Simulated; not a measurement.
## La3InN (antiperovskite structure)

**The experiment.** The Crystallography Open Database holds a cell as deposited of cubic La3InN (space group Pm-3m), temperature not stated (2003): a = 5.128 Å, 26.96 Å³/atom.

The computed numbers are results of r²SCAN, scalar-relativistic (no spin polarisation) in a plane-wave PAW code at 500 eV, 6×6×6 k-mesh, Gaussian smearing of 0.05 eV. The datasets are the program's generated set soft_2.

```
La In N
1.0
     5.14020    0.00000    0.00000
     0.00000    5.14020    0.00000
     0.00000    0.00000    5.14020
La In N
3 1 1
Cartesian
  0.0000 2.5701 2.5701
  2.5701 0.0000 2.5701
  2.5701 2.5701 0.0000
  0.0000 0.0000 0.0000
  2.5701 2.5701 2.5701
```

The start was a prototype's sites filled with these elements; the Crystallography Open Database holds the compound in this structure.

The cell above was scaled in volume, its shape and atoms being fixed by the lattice's symmetry. Energies are counted from the cell above.

```
V (Å³/atom)  ΔE (meV/atom)  P from the stress (GPa)
     26.076          10.04                     3.07
     26.619           2.43                     1.45
     27.162           0.00                     0.00
     27.706           2.22                    -1.31
     28.249           8.66                    -2.50
     29.064          25.52                    -4.10
```

Question: Do the energies and the pressures agree? Compare −ΔE/ΔV between neighbouring points (1 meV/Å³ = 0.1602 GPa) with the mean of their pressures.

Answer: 
| interval (Å³/atom) | −ΔE/ΔV (GPa) | mean P (GPa) |
| --- | --- | --- |
| 26.08 to 26.62 | 2.2 | 2.3 |
| 26.62 to 27.16 | 0.7 | 0.7 |
| 27.16 to 27.71 | -0.7 | -0.7 |
| 27.71 to 28.25 | -1.9 | -1.9 |
| 28.25 to 29.06 | -3.3 | -3.3 |
They differ by 0.02 GPa at most.

Question: What do the two routes give for V0, B0 and B0′?

Answer: A third-order Birch–Murnaghan fit of the energies: V0 = 27.17 Å³/atom, B0 = 69 GPa, B0′ = 3.7. A polynomial of P in ln V, with B = −dP/d ln V at P = 0: V0 = 27.16 Å³/atom, B0 = 69 GPa, B0′ = 4.1. B0′ isn't converged to its last digit.

B0·V0 = 68.8 GPa × 27.17 Å³ = 11.67 eV/atom sets the scale: near the minimum ΔE ≈ ½ B0 V0 x², with x = V/V0 − 1, and a pressure of 0.7 GPa squeezes the volume by about 1 %. At the ends of the curve: x = −4.0 % predicts 9.4 meV/atom and the run gives 10.0; x = +7.0 % predicts 28.4 meV/atom and the run gives 25.5. The curve is steeper than the parabola on the compressed side and flatter on the expanded side: the bulk modulus rises with pressure.

**Comparison.** The computed cell (5.140 Å, 27.16 Å³/atom) differs from the database's by +0.7 % in volume, about +0.2 % in length. The static lattice lacks zero-point motion and thermal expansion, roughly 0.7 to 1.7 % in volume at 300 K (room temperature assumed) by Grüneisen's rule, γ·3k_BT/(B0·V0) with γ of 1 to 2.5, so this level's own overestimate is larger than the figure, nearer 1.4 to 2.4 %.

No spin–orbit coupling, a notable omission for heavy elements. The cell is a metal with an odd number of electrons, and spin polarisation wasn't tried.

Cost: 6 of the runs behind this (r2SCAN single point; inputs of 5 atoms) took 4.5 to 23 s of wall time each (median 4.8 s), on 4 threads of Arm Neoverse V1. Launch command: `dft run input.yaml --threads 4 --pin off --max-ram 8192MiB --backend cpu --events-out ev --progress --plain --runs-dir out`. The hosts were shared, so the times are rough. The program was a development build.
